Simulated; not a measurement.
**YN: a single-point run**

The task is a single-point run on YN. The structure is shown as the input types it. The cell is built on a prototype (NiAs type) and needn't be the phase found in nature.

Computed with an electronic-structure code (density functional or hybrid calculation with the settings of its input, plane waves (as first typed), unless a step's input says otherwise).

2 further runs of the same task are left out: 2 that didn't finish.

### 1 The starting structure

Symmetry: P6_3/mmc, No. 194, hexagonal system. The conventional cell has a = 3.402 Å, b = 3.402 Å, c = 5.972 Å, α = 90.00°, β = 90.00°, γ = 120.00°. Y (site symmetry -3m) has 6 N at 2.47 Å as nearest neighbours. Around N (site symmetry -6m2) lie 6 Y at 2.47 Å.

Structure file:

```
Y N
1.0
     3.40230    0.00000    0.00000
    -1.70115    2.94648    0.00000
     0.00000    0.00000    5.97160
Y N
2 2
Direct
  0.00000 0.00000 0.00000
  0.00000 0.00000 0.50000
  0.33333 0.66667 0.25000
  0.66667 0.33333 0.75000
```

### 2 The calculation

Input file input.yaml:

```yaml
crystal:
  lattice:
    - [3.4023018335, 0.0, 0.0]
    - [-1.7011509168, 2.9464798192, 0.0]
    - [0.0, 0.0, 5.9716028579]
  atoms:
    - { symbol: "Y", position: [0.0, 0.0, 0.0] }
    - { symbol: "Y", position: [0.0, 0.0, 0.5] }
    - { symbol: "N", position: [0.3333333333, 0.6666666667, 0.25] }
    - { symbol: "N", position: [0.6666666667, 0.3333333333, 0.75] }
kpoints:
  mp_grid: { grid: [6, 6, 4] }
hamiltonian:
  xc: pbesol
scf:
  occupations: { method: cold, width: 1.5 }
  n_extra_bands: 5
output:
  forces: true
  stress: true
  eigenvalues: true
```

On the command line:

```sh
> dft run input.yaml --threads 4 --pin off --max-ram 3686MiB --backend cpu --events-out ev --progress --plain --runs-dir out
```

What happens when this is run?

This run ends as converged. That alone doesn't make the input a sound one.

Look at the input: scf.occupations.method is cold; scf.occupations.width is 1.5. A smearing this wide moves electrons out of filled levels into empty ones.

To check: delete scf.occupations.width (the default then holds) and set scf.occupations.method to fixed.

Of two timed runs behind this (inputs of 4 atoms), the shorter needed 1.2 s of wall time and the longer 1.4 s, on 4 threads (processor not recorded). Of these: PBEsol single point, 1.2 s. The program was a development build.
